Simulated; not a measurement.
Method: DFT PBE, scalar-relativistic, plane waves, PAW. Cutoff 420 eV, Γ-centred meshes of about 0.25 Å⁻¹ or finer for metals and 0.3 Å⁻¹ for insulators (2π included), Gaussian smearing. Collinear spin where magnetic atoms keep a moment.

Relaxed structures of SrAlO4, with energies over the first row. Coordination counts O atoms around Al and Sr (those within 1.25 times the shortest such distance or 1.15 times the sum of covalent radii; a plus sign parts nearer from farther groups).

```
#    form                   sites  V (Å³/atom)  coordination  ΔE (meV/atom)                             moments
1    P2/c  Sr 2f; Al 2e; O 4g, 4g         14.3    Sr 8, Al 4              0  ferromagnetic moments up to 0.4 μB
2  P4/mmm  Sr 1d; Al 1a; O 2g, 2f         12.7  Sr 8, Al 4+2            106  ferromagnetic moments up to 0.4 μB
3    C2/m  Sr 2c; Al 2b; O 4i, 4e         13.1    Sr 6, Al 6            154  ferromagnetic moments up to 0.4 μB
```

A further structure, relaxed alike (ferromagnetic moments up to 0.2 μB):

```xyz
6
Lattice="4.6325 0.0000 0.0000 0.0000 3.1514 0.0000 -0.2686 0.0000 4.9300" Properties=species:S:1:pos:R:3 pbc="T T T"
Sr    0.0000    0.0000    0.0000
Al    2.1819    1.5757    2.4650
O     0.3329    1.5757    1.9302
O     4.0310    1.5757    2.9999
O     1.9649    0.0000    3.6224
O     2.3990    0.0000    1.3077
```

Problem. Where does it fall in the ranking, and at what energy?

Solution. It falls between rows 1 and 2, 67 meV/atom above row 1, with space group P2/m (No. 10) and 12.0 Å³/atom. Counting O atoms around Al and Sr, this cell has Sr 8, Al 6 and row 1 has Sr 8, Al 4. This cell and row 1 both hold O–O pairs. Around Sr lie 8 O at 2.51–2.73 Å; Al is surrounded by 6 O at 1.92–1.97 Å; O on its first site has 1 O at 1.42 Å, 1 Al at 1.92 Å and 2 Sr at 2.51 Å; O on its second site is surrounded by 2 Al at 1.97 Å, 1 O at 2.36 Å, 2 Sr at 2.59–2.73 Å, 3 O at 2.62–2.67 Å and 2 O at 2.83 Å.

Another magnetic order may lie lower. With atoms moved at random, row 1 came back. Row 2, row 3 and the further cell had no clear such test and can be saddle points.

Time and hardware: 4 of the runs behind this (PBE cell relaxation; inputs of 6 to 12 atoms) took 2.6 to 8.2 min of wall time each, on one thread of Intel Xeon Platinum 8259CL (Skylake/Cascade Lake). Launch command: `dft run input.yaml --threads 1 --pin off --max-ram 2560MiB --backend cpu --events-out ev --progress --plain --runs-dir out`. The hosts were shared with other jobs. The program was a development build.
